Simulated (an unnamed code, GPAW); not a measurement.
# hexatriene-1,6-dithiol between two Al chains: relaxation, then transmission at several levels

Wanted: T(E) of hexatriene-1,6-dithiol between two Al chains at a relaxed geometry in two programs, beside the unrelaxed structure.

Program: GPAW 26.7.0 and the unnamed code. Level of theory: unnamed-code plane waves; relaxation of the junction with the lead ends held, in the first sound run; inputs show where later runs differ. Results are calculated unless marked as measured.

## 1. Set-up

The cell holds 28 atoms: 14 Al, 2 S, 6 C and 6 H. Cell: a = 12.067 Å, b = 9.000 Å, c = 41.553 Å, α = 90.0°, β = 90.0°, γ = 90.0°. Regions: left lead, 7 atoms (7 Al); channel, 14 atoms (2 S, 6 C and 6 H); right lead, 7 atoms (7 Al). Vacuum lies along a and b. The structure is stacked along c, and the current runs across the ab planes.

## 2. Relaxing the atoms

Transmission follows bond lengths closely, so the atoms between the held lead ends are relaxed first, from a slightly shaken start that lets symmetry break.

File input.yaml:

```yaml
crystal:
  lattice:
    - [12.0667901534, 0.0, 0.0]
    - [0.0, 9.0, 0.0]
    - [0.0, 0.0, 41.553383848]
  atoms:
    - { symbol: Al, position: [0.5, 0.5, 0.0288785145] }
    - { symbol: Al, position: [0.5, 0.5, 0.0866355436] }
    - { symbol: Al, position: [0.5, 0.5, 0.1443925727] }
    - { symbol: Al, position: [0.5, 0.5, 0.2021496018] }
    - { symbol: Al, position: [0.5, 0.5, 0.2599066309] }
    - { symbol: Al, position: [0.4969995762, 0.5004378597, 0.3174968887] }
    - { symbol: Al, position: [0.4986967165, 0.5009711253, 0.3760909448] }
    - { symbol: S, position: [0.3384768833, 0.4960618289, 0.400286641] }
    - { symbol: C, position: [0.3462318375, 0.5033175297, 0.4412935511] }
    - { symbol: H, position: [0.5238658874, 0.4961238183, 0.4453228743] }
    - { symbol: H, position: [0.2673340177, 0.4980818732, 0.454825359] }
    - { symbol: C, position: [0.450106018, 0.4997796843, 0.4574570675] }
    - { symbol: C, position: [0.4459849933, 0.5030525762, 0.4918527296] }
    - { symbol: H, position: [0.6278155348, 0.5057977827, 0.4933930882] }
    - { symbol: H, position: [0.3730548144, 0.5040507213, 0.5064184307] }
    - { symbol: C, position: [0.549375586, 0.4966999532, 0.507337853] }
    - { symbol: C, position: [0.5538513434, 0.5007251087, 0.5430549569] }
    - { symbol: H, position: [0.731105647, 0.5005045556, 0.5456883368] }
    - { symbol: H, position: [0.4759250842, 0.5000969674, 0.5544623318] }
    - { symbol: C, position: [0.6505259501, 0.5025277516, 0.558816016] }
    - { symbol: S, position: [0.6646829229, 0.4946666423, 0.6005659454] }
    - { symbol: Al, position: [0.4973858938, 0.5022651188, 0.6231160469] }
    - { symbol: Al, position: [0.4980981394, 0.4987671972, 0.6811203458] }
    - { symbol: Al, position: [0.5, 0.5, 0.7400933691] }
    - { symbol: Al, position: [0.5, 0.5, 0.7978503982] }
    - { symbol: Al, position: [0.5, 0.5, 0.8556074273] }
    - { symbol: Al, position: [0.5, 0.5, 0.9133644564] }
    - { symbol: Al, position: [0.5, 0.5, 0.9711214855] }
kpoints:
  mp_grid: { grid: [1, 1, 2] }
hamiltonian:
  xc: pbe
scf:
  occupations: { method: fermi_dirac, width: 0.1 }
relax:
  f_tol: 0.03
  max_steps: 80
  constraints: [{ sites: [0, 1, 2, 3, 4, 23, 24, 25, 26, 27] }]
```

On the command line:

```sh
$ dft run input.yaml --threads 4 --pin off --max-ram 8192MiB --backend cpu --events-out ev --progress --plain --runs-dir out
```

Numbers of over 12 decimals in the logs are rounded to 6 here.

Log:

```text
Engine: dft, x86_64-unknown-linux-gnu
Pseudopotentials: kind: paw
Pseudopotential: Al, paw, valence charge 3, recommended cutoff 420 eV (normal), Al.paw
Pseudopotential: S, paw, valence charge 6, recommended cutoff 420 eV (normal), S.paw
Pseudopotential: C, paw, valence charge 4, recommended cutoff 420 eV (normal), C.paw
Pseudopotential: H, paw, valence charge 1, recommended cutoff 420 eV (normal), H.paw
Functional definition: PBE
  parameter kappa = 0.804
  parameter beta = 0.066725
  exchange = pbe_x(kappa = kappa, mu = beta*pi^2/3)
  correlation = pbe_c(beta = beta)
Crystal: 28 atoms, lattice volume = 4512.744 Å³
Basis set: ecut = 420 eV, 88173 PW (Γ), exchange–correlation on 162×128×576 points (8 copies of the dense FFT grid, shifted against one another)
Bands: 70, of which v1, the nominal top of the filled ones, is band 42 counted from 1 (41 counted from 0)
Symmetry: 1 space group operations
Space group: P1 (ITA 1), of the structure as read, at distance tolerance 1.7e-4 Å
k-points: 2
Non-local potential: Al, projectors of the file, l = 0: 2, l = 1: 2, l = 2: 1
Non-local potential: S, projectors of the file, l = 0: 2, l = 1: 2, l = 2: 2
Non-local potential: C, projectors of the file, l = 0: 2, l = 1: 2, l = 2: 1
Non-local potential: H, projectors of the file, l = 0: 2, l = 1: 1
PAW form: soft (Blöchl's): semilocal exchange-correlation on the pseudo side does not see the compensation charge
PAW one-centre angular grid: Al, 110 points (default); XC on 64 Gauss nodes
PAW one-centre angular grid: S, 110 points (default); XC on 64 Gauss nodes
PAW one-centre angular grid: C, 110 points (default); XC on 64 Gauss nodes
PAW one-centre angular grid: H, 110 points (default); XC on 64 Gauss nodes
Initial density: superposition of atomic densities (neutral atoms: chi_scale 0, normalization atom), corrected by the library's trained network
Initial wavefunctions: pseudopotential atomic-orbital guess
Functional: x = pbe(κ = 0.804, μ = 0.219515), c = pbe(β = 0.066725)
SCF iter   1: F=—  HF=-10903.042767 eV  |F-HF|=—  |Δ(HF+E_count)|=         —  Δρ=2.31e-3  dr2=6.98e-1  ethr=1.77e-3  ⟨swp⟩=21.5  Hψ=1172  notcnv=0  defer=2
preconditioner: auto → LDOS  [metal: Δε(μ)=0.111 eV  Ē_g=5.634 eV  σ=0.100 eV  W_gap=0.27  n_scr=214 (ndim 8)  ℏωp=4.6 eV  f_vac=0.704  D(μ)=22.74/eV (n_scr^D=72)  β→1.0]
SCF iter   2: F=—  HF=-10902.965644 eV  |F-HF|=—  |Δ(HF+E_count)|=   7.71e-2  Δρ=1.01e-3  dr2=1.55e-1  ethr=8.31e-4  ⟨swp⟩=5.0  Hψ=305  notcnv=0  defer=7
SCF iter   3: F=—  HF=-10902.971188 eV  |F-HF|=—  |Δ(HF+E_count)|=   5.54e-3  Δρ=5.56e-4  dr2=7.01e-2  ethr=1.84e-4  ⟨swp⟩=2.0  Hψ=250  notcnv=0  defer=7
SCF iter   4: F=—  HF=-10902.968223 eV  |F-HF|=—  |Δ(HF+E_count)|=   2.97e-3  Δρ=3.05e-4  dr2=9.98e-3  ethr=8.34e-5  ⟨swp⟩=2.0  Hψ=195  notcnv=0  defer=7
SCF iter   5: F=—  HF=-10902.967287 eV  |F-HF|=—  |Δ(HF+E_count)|=   9.35e-4  Δρ=1.09e-4  dr2=1.68e-3  ethr=1.19e-5  ⟨swp⟩=2.0  Hψ=210  notcnv=0  defer=7
SCF iter   6: F=—  HF=-10902.967200 eV  |F-HF|=—  |Δ(HF+E_count)|=   8.71e-5  Δρ=5.37e-5  dr2=4.06e-4  ethr=2.00e-6  ⟨swp⟩=2.0  Hψ=201  notcnv=0  defer=7
SCF iter   7: F=—  HF=-10902.967190 eV  |F-HF|=—  |Δ(HF+E_count)|=   1.03e-5  Δρ=2.98e-5  dr2=8.97e-5  ethr=4.84e-7  ⟨swp⟩=2.0  Hψ=211  notcnv=0  defer=7
SCF iter   8: F=-10902.967179 eV  HF=-10902.967189 eV  |F-HF|=9.59e-6  |Δ(HF+E_count)|=   1.33e-6  Δρ=1.44e-5  dr2=2.01e-5  ethr=2.68e-8  ⟨swp⟩=5.0  Hψ=484  notcnv=0
SCF 1 converged in 8 iterations: F = -10902.967179 eV  dr2 = 2.01e-5
  greatest PAW one-centre occupation: 0.859 electrons in one spin orbital (limit 2), on the S atom at site 20 (counted from 0), in its partial waves of l = 0
relax step   1: F+E_penalty+E_count = -10902.96717904 eV  Δ(F+E_penalty+E_count) = +0.000e0 eV  max|allowed force component| = 6.404e0 eV/Å  Δτ_max = 0.0000 Å  (8 SCF iters, dr2 threshold 2.25e-5 eV, accepted)
Initial density: handed on by an earlier stage of this run
Initial wavefunctions: those handed on with the density
iter 1 solved again at ethr=7.64e-4 eV; its pass at ethr=3.10e-3 eV (dr2=6.42e-1 eV) is discarded
SCF iter   1: F=—  HF=-10903.840007 eV  |F-HF|=—  |Δ(HF+E_count)|=         —  Δρ=2.48e-3  dr2=6.87e-1  ethr=7.64e-4  ⟨swp⟩=1.0  Hψ=544  notcnv=0  defer=7
eigensolver tolerance schedule calibrated: the retry pair's looser diagonalisation under-reported the residual by θ = 0.07 (0.11/decade); ethr = c·dr2/N_el runs at the constant in force after the calibration composes with the one it found (an armed cap, an earlier calibration), c = 8.6e-2
preconditioner: auto → LDOS  [metal: Δε(μ)=0.077 eV  Ē_g=5.675 eV  σ=0.100 eV  W_gap=0.19  n_scr=214 (ndim 8)  ℏωp=4.6 eV  f_vac=0.703  D(μ)=21.94/eV (n_scr^D=72)  β→1.0]
SCF iter   2: F=—  HF=-10903.797278 eV  |F-HF|=—  |Δ(HF+E_count)|=   4.27e-2  Δρ=1.31e-3  dr2=1.21e-1  ethr=7.01e-4  ⟨swp⟩=3.0  Hψ=284  notcnv=0  defer=7
SCF iter   3: F=—  HF=-10903.777806 eV  |F-HF|=—  |Δ(HF+E_count)|=   1.95e-2  Δρ=6.48e-4  dr2=3.48e-2  ethr=1.23e-4  ⟨swp⟩=2.0  Hψ=285  notcnv=0  defer=7
SCF iter   4: F=—  HF=-10903.772994 eV  |F-HF|=—  |Δ(HF+E_count)|=   4.81e-3  Δρ=1.97e-4  dr2=6.21e-3  ethr=3.55e-5  ⟨swp⟩=2.0  Hψ=195  notcnv=0  defer=7
SCF iter   5: F=—  HF=-10903.772643 eV  |F-HF|=—  |Δ(HF+E_count)|=   3.51e-4  Δρ=1.01e-4  dr2=1.16e-3  ethr=6.33e-6  ⟨swp⟩=2.0  Hψ=191  notcnv=0  defer=7
SCF iter   6: F=—  HF=-10903.772633 eV  |F-HF|=—  |Δ(HF+E_count)|=   1.01e-5  Δρ=5.62e-5  dr2=2.84e-4  ethr=1.18e-6  ⟨swp⟩=2.0  Hψ=213  notcnv=0  defer=7
SCF iter   7: F=-10903.772617 eV  HF=-10903.772627 eV  |F-HF|=1.07e-5  |Δ(HF+E_count)|=   5.34e-6  Δρ=1.69e-5  dr2=3.56e-5  ethr=1.02e-7  ⟨swp⟩=3.0  Hψ=494  notcnv=0
SCF 2 converged in 7 iterations: F = -10903.772617 eV  dr2 = 3.56e-5
  greatest PAW one-centre occupation: 0.860 electrons in one spin orbital (limit 2), on the S atom at site 7 (counted from 0), in its partial waves of l = 0
relax step   2: F+E_penalty+E_count = -10903.77261664 eV  Δ(F+E_penalty+E_count) = -8.054e-1 eV  max|allowed force component| = 2.532e0 eV/Å  Δτ_max = 0.1949 Å  (7 SCF iters, dr2 threshold 1.00e-4 eV, accepted)
iter 1 solved again at ethr=5.52e-4 eV; its pass at ethr=3.10e-3 eV (dr2=4.64e-1 eV) is discarded
SCF iter   1: F=—  HF=-10904.184171 eV  |F-HF|=—  |Δ(HF+E_count)|=         —  Δρ=1.69e-3  dr2=4.13e-1  ethr=5.52e-4  ⟨swp⟩=1.0  Hψ=538  notcnv=0  defer=5
preconditioner: auto → LDOS  [metal: Δε(μ)=0.056 eV  Ē_g=5.630 eV  σ=0.100 eV  W_gap=0.14  n_scr=214 (ndim 8)  ℏωp=4.6 eV  f_vac=0.702  D(μ)=20.25/eV (n_scr^D=54)  β→1.0]
[...]
relax step   5: F+E_penalty+E_count = -10904.38049641 eV  Δ(F+E_penalty+E_count) = -8.054e-2 eV  max|allowed force component| = 1.960e-1 eV/Å  Δτ_max = 0.2000 Å  (7 SCF iters, dr2 threshold 6.13e-6 eV, accepted)
relax step   6: F+E_penalty+E_count = -10904.43792451 eV  Δ(F+E_penalty+E_count) = -5.743e-2 eV  max|allowed force component| = 6.349e-2 eV/Å  Δτ_max = 0.1938 Å  (6 SCF iters, dr2 threshold 1.50e-5 eV, accepted)
relax step   7: F+E_penalty+E_count = -10904.48210134 eV  Δ(F+E_penalty+E_count) = -4.418e-2 eV  max|allowed force component| = 1.175e-1 eV/Å  Δτ_max = 0.1969 Å  (10 SCF iters, accepted)
relax step   8: F+E_penalty+E_count = -10904.51844191 eV  Δ(F+E_penalty+E_count) = -3.634e-2 eV  max|allowed force component| = 1.466e-1 eV/Å  Δτ_max = 0.1950 Å  (9 SCF iters, dr2 threshold 1.45e-6 eV, accepted)
relax step   9: F+E_penalty+E_count = -10904.53944666 eV  Δ(F+E_penalty+E_count) = -2.100e-2 eV  max|allowed force component| = 1.344e-1 eV/Å  Δτ_max = 0.1949 Å  (7 SCF iters, dr2 threshold 2.15e-5 eV, accepted)
relax step  10: F+E_penalty+E_count = -10904.54709970 eV  Δ(F+E_penalty+E_count) = -7.653e-3 eV  max|allowed force component| = 5.231e-2 eV/Å  Δτ_max = 0.0954 Å  (6 SCF iters, dr2 threshold 1.52e-5 eV, accepted)
relax step  11: F+E_penalty+E_count = -10904.54315589 eV  Δ(F+E_penalty+E_count) = +3.944e-3 eV  max|allowed force component| = 2.907e-1 eV/Å  Δτ_max = 0.0435 Å  (8 SCF iters, rejected (line search))
relax step  12: F+E_penalty+E_count = -10904.54806732 eV  Δ(F+E_penalty+E_count) = -9.676e-4 eV  max|allowed force component| = 1.787e-2 eV/Å  Δτ_max = 0.0217 Å  (8 SCF iters, accepted)
SCF iter   1: F=—  HF=-10904.550620 eV  |F-HF|=—  |Δ(HF+E_count)|=         —  Δρ=6.07e-4  dr2=1.70e-2  ethr=3.30e-4  ⟨swp⟩=4.0  Hψ=355  notcnv=0  defer=2
preconditioner: auto → LDOS  [metal: Δε(μ)=0.072 eV  Ē_g=5.601 eV  σ=0.100 eV  W_gap=0.18  n_scr=214 (ndim 8)  ℏωp=4.6 eV  f_vac=0.700  D(μ)=19.21/eV (n_scr^D=46)  β→1.0]
SCF iter   2: F=—  HF=-10904.549475 eV  |F-HF|=—  |Δ(HF+E_count)|=   1.15e-3  Δρ=1.95e-4  dr2=5.09e-3  ethr=2.02e-5  ⟨swp⟩=2.0  Hψ=230  notcnv=0  defer=2
SCF iter   3: F=—  HF=-10904.548470 eV  |F-HF|=—  |Δ(HF+E_count)|=   1.01e-3  Δρ=7.09e-5  dr2=5.60e-4  ethr=6.06e-6  ⟨swp⟩=2.0  Hψ=200  notcnv=0  defer=2
SCF iter   4: F=—  HF=-10904.548373 eV  |F-HF|=—  |Δ(HF+E_count)|=   9.64e-5  Δρ=2.33e-5  dr2=6.50e-5  ethr=6.67e-7  ⟨swp⟩=2.0  Hψ=206  notcnv=0  defer=2
SCF iter   5: F=—  HF=-10904.548589 eV  |F-HF|=—  |Δ(HF+E_count)|=   2.15e-4  Δρ=1.40e-5  dr2=2.02e-5  ethr=7.73e-8  ⟨swp⟩=2.0  Hψ=204  notcnv=0  defer=2
SCF iter   6: F=—  HF=-10904.548588 eV  |F-HF|=—  |Δ(HF+E_count)|=   8.05e-7  Δρ=5.76e-6  dr2=3.91e-6  ethr=2.40e-8  ⟨swp⟩=2.0  Hψ=206  notcnv=0  defer=2
SCF iter   7: F=—  HF=-10904.548588 eV  |F-HF|=—  |Δ(HF+E_count)|=   2.79e-7  Δρ=2.43e-6  dr2=8.70e-7  ethr=4.66e-9  ⟨swp⟩=2.0  Hψ=192  notcnv=0  defer=2
SCF iter   8: F=—  HF=-10904.548588 eV  |F-HF|=—  |Δ(HF+E_count)|=   1.17e-7  Δρ=1.24e-6  dr2=1.65e-7  ethr=1.04e-9  ⟨swp⟩=2.0  Hψ=202  notcnv=0  defer=2
SCF iter   9: F=-10904.548588 eV  HF=-10904.548588 eV  |F-HF|=2.28e-9  |Δ(HF+E_count)|=   1.13e-8  Δρ=4.69e-7  dr2=2.24e-8  ethr=1.19e-10  ⟨swp⟩=5.0  Hψ=413  notcnv=0
SCF 13 converged in 9 iterations: F = -10904.548588 eV  dr2 = 2.24e-8
relax step  13: F+E_penalty+E_count = -10904.54858831 eV  Δ(F+E_penalty+E_count) = -5.210e-4 eV  max|allowed force component| = 7.704e-3 eV/Å  Δτ_max = 0.0497 Å  (9 SCF iters, accepted)
SCF converged after 9 iterations
Free energy (F): -10904.548588 eV
Harris-Foulkes:  -10904.548588 eV  (|F-HF|=2.28e-9)
Internal energy: -10903.916860 eV  (E = F + TS)
E sigma→0 (E₀):  -10904.232724 eV
Entropy (-TS):   -0.631729 eV (-22.562 meV/atom)
Fermi energy:    -3.273748 eV
--- Per-component energies (eV) ---
  E_band       = -726.690804
  E_kinetic    = 1099.118012
  E_local      = -10413.610100  (includes V_loc(G=0)·N_el)
  E_nonlocal   = 391.171317
  E_hartree    = 4623.903574
  E_xc         = -1047.282705
  E_vxc        = -943.972557  (∫ρ·V_xc dr)
  E_paw        = -8343.625342  (= ΣΔE_a)
  E_vpaw       = -107.192135  (= ΣTr[D̂ρ^β])
  E_aug_tail   = -0.008132  (compensation charges beyond the density's cutoff)
  E_ewald      = 2786.416516
  E_smearing   = -0.631729  (= −TS)
  E_closure    = -0.000000  (closes the sum)
  Σ components = -10904.548588   (vs F -10904.548588, Δ=0.00e0)
--- Forces (eV/Å), atoms counted from 1 ---
  atom   1  Al    -0.00477331     0.00018452    -0.02739888
  atom   2  Al    -0.03347542     0.00000185    -0.05248633
  atom   3  Al     0.09505187    -0.00031631    -0.05058674
  atom   4  Al    -0.11190033     0.00041201    -0.27851679
  atom   5  Al     0.04707115     0.00000202     0.75363770
  atom   6  Al     0.00076877     0.00012660    -0.00345708
  atom   7  Al     0.00040288    -0.00091506     0.00403570
  atom   8  S      0.00377224     0.00149180    -0.00244526
  atom   9  C     -0.00286232     0.00101391     0.00770418
  atom  10  H     -0.00239530     0.00022383     0.00028260
  atom  11  H      0.00157588    -0.00177057    -0.00187949
  atom  12  C      0.00205158    -0.00022383    -0.00536167
  atom  13  C      0.00151654     0.00054921     0.00194806
  atom  14  H      0.00081908     0.00078591     0.00189041
  atom  15  H     -0.00010556    -0.00031817    -0.00224654
  atom  16  C     -0.00253043    -0.00076375     0.00044796
  atom  17  C     -0.00047992    -0.00047302     0.00265474
  atom  18  H     -0.00164441    -0.00045947     0.00182579
  atom  19  H      0.00180078    -0.00114635     0.00051471
  atom  20  C      0.00268092     0.00107969    -0.00719753
  atom  21  S     -0.00382448    -0.00025297     0.00155927
  atom  22  Al    -0.00027269     0.00044531    -0.00358359
  atom  23  Al    -0.00142170    -0.00050765     0.00430462
  atom  24  Al    -0.04699996     0.00233186    -0.75396866
  atom  25  Al     0.11188887    -0.00294658     0.27850081
  atom  26  Al    -0.09475019     0.00226408     0.05005890
  atom  27  Al     0.03325132    -0.00084193     0.05242968
  atom  28  Al     0.00484571     0.00001568     0.02736723
  max |Σ_I F_I| component: 6.15e-5 eV/Å
--- Relaxed structure (13 steps of the walk, 12 accepted, 0 SCFs on fresh bases) ---
  F+E_penalty+E_count = -10904.54858831 eV   max|allowed force component| = 7.704e-3 eV/Å
  atoms:
    - { symbol: Al, position: [0.5, 0.5, 0.0288785145] }
    - { symbol: Al, position: [0.5, 0.5, 0.0866355436] }
    - { symbol: Al, position: [0.5, 0.5, 0.144393] }
    - { symbol: Al, position: [0.5, 0.5, 0.202150] }
    - { symbol: Al, position: [0.5, 0.5, 0.2599066309] }
    - { symbol: Al, position: [0.375058, 0.500799, 0.309834] }
    - { symbol: Al, position: [0.441439, 0.500492, 0.369798] }
    - { symbol: S, position: [0.294837, 0.499927, 0.403383] }
    - { symbol: C, position: [0.332554, 0.499329, 0.444068] }
    - { symbol: H, position: [0.508856, 0.500957, 0.443149] }
    - { symbol: H, position: [0.259112, 0.498405, 0.459504] }
    - { symbol: C, position: [0.434238, 0.499904, 0.458177] }
    - { symbol: C, position: [0.449325, 0.499071, 0.492359] }
    - { symbol: H, position: [0.624983, 0.500764, 0.492790] }
    - { symbol: H, position: [0.374144, 0.497879, 0.507135] }
    - { symbol: C, position: [0.549802, 0.499539, 0.507565] }
    - { symbol: C, position: [0.564885, 0.498248, 0.541748] }
    - { symbol: H, position: [0.740009, 0.499924, 0.540419] }
    - { symbol: H, position: [0.490269, 0.496745, 0.556774] }
    - { symbol: C, position: [0.666573, 0.498559, 0.555856] }
    - { symbol: S, position: [0.704305, 0.496332, 0.596538] }
    - { symbol: Al, position: [0.557793, 0.501574, 0.630137] }
    - { symbol: Al, position: [0.624511, 0.496912, 0.690067] }
    - { symbol: Al, position: [0.5, 0.5, 0.7400933691] }
    - { symbol: Al, position: [0.5, 0.5, 0.797850] }
    - { symbol: Al, position: [0.5, 0.5, 0.8556074273] }
    - { symbol: Al, position: [0.5, 0.5, 0.9133644564] }
    - { symbol: Al, position: [0.5, 0.5, 0.9711214855] }
```

It took 84 s on 4 threads of Intel Xeon 6975P-C (Granite Rapids), shared host; peak memory 4.4 GiB.

Step by step:

```
step  energy less that of the first step (eV)  largest force component (eV/Å)
   1                                   0.0000                          6.4041
   2                                  -0.8054                          2.5321
   3                                  -1.1755                          0.4337
   4                                  -1.3328                          0.3133
   5                                  -1.4133                          0.1960
   6                                  -1.4707                          0.0635
   7                                  -1.5149                          0.1174
   8                                  -1.5513                          0.1466
   9                                  -1.5723                          0.1344
  10                                  -1.5799                          0.0523
  11                                  -1.5760                          0.2907
  12                                  -1.5809                          0.0179
  13                                  -1.5814                          0.0077
```

Relaxation step 11 was tried and not accepted.

The atoms that moved most (Å):

```
atom      dx      dy      dz  length
Al23   1.525  -0.017   0.372   1.570
 Al6  -1.471   0.003  -0.318   1.506
Al22   0.729  -0.006   0.292   0.785
 Al7  -0.691  -0.004  -0.261   0.739
  S8  -0.527   0.035   0.129   0.543
 S21   0.478   0.015  -0.167   0.507
 H18   0.107  -0.005  -0.219   0.244
 C20   0.194  -0.036  -0.123   0.232
```

Numbers from this step:

* free energy: -10904.5486 eV
* smearing term TS: 0.6317 eV
* symmetry operations: 1

The relaxation lowered the energy of the cell by 1.58 eV.

[end of part 1 of 4]

[Logs are printed without paths, hosts, clocks, repeated set-up lines and the standing remarks that a program may print on its own settings, such as how far it seeks lower states.]

[Hosts, paths, dates, database ids (printed as entryN), source tags and the programs' standing remarks are cut or masked in the printed files.]
